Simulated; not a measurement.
This run works on a generated trial structure, not on a known crystal.

Input and command of a plane-wave DFT calculation:

```yaml
crystal:
  lattice:
    - [2.52310915, -5.73724363, 0.0]
    - [2.52310915, 5.73724363, 0.0]
    - [0.0, 0.0, 5.13213737]
  atoms:
    - { symbol: Sm, position: [0.31625319, 0.68374681, 0.75] }
    - { symbol: Sm, position: [0.68374681, 0.31625319, 0.25] }
    - { symbol: Al, position: [0.10042495, 0.89957505, 0.00339927] }
    - { symbol: Al, position: [0.89957505, 0.10042495, 0.99660073] }
    - { symbol: Al, position: [0.89957505, 0.10042495, 0.50339927] }
    - { symbol: Al, position: [0.10042495, 0.89957505, 0.49660073] }
    - { symbol: F, position: [0.00186199, 0.99813801, 0.75] }
    - { symbol: F, position: [0.99813801, 0.00186199, 0.25] }
basis:
  ecutwfc: 690
kpoints:
  mp_grid: { grid: [4, 4, 3] }
hamiltonian:
  xc: pbe
  pseudopotentials:
    kind: paw
    paw: { Sm: "pseudopotentials/pbe/nc/lanthanide_3plus/Sm.nc.paw" }
scf:
  occupations: { method: gaussian, width: 0.2 }
  lower_state_search: "off"
output:
  forces: true
  stress: true
  eigenvalues: true
relax:
  adjacent_minimum: "off"
  f_tol: 0.08
  max_steps: 16
  cell: { stress_tol: 0.8 }
```

```bash
dft run input.yaml --threads 1 --pin off --max-ram 2816MiB --backend cpu --events-out ev --progress --plain --runs-dir out
```

Processor: Intel(R) Xeon(R) Platinum 8375C CPU @ 2.90GHz (Ice Lake), 1 thread, on a host shared with other jobs.

Problem. How long does it run, and how much memory does it take?

Solution. About 2.9 min, peak memory 0.74 GiB. It solves 32 bands at 14 k points (after reduction by symmetry) with about 9685 plane waves (on the last cell), in 124 SCF iterations over 17 ionic steps, the closing evaluation included.

With its 4f electrons in the core of a norm-conserving potential, the lanthanide is trivalent by construction, without f bands, f moments or other valences.
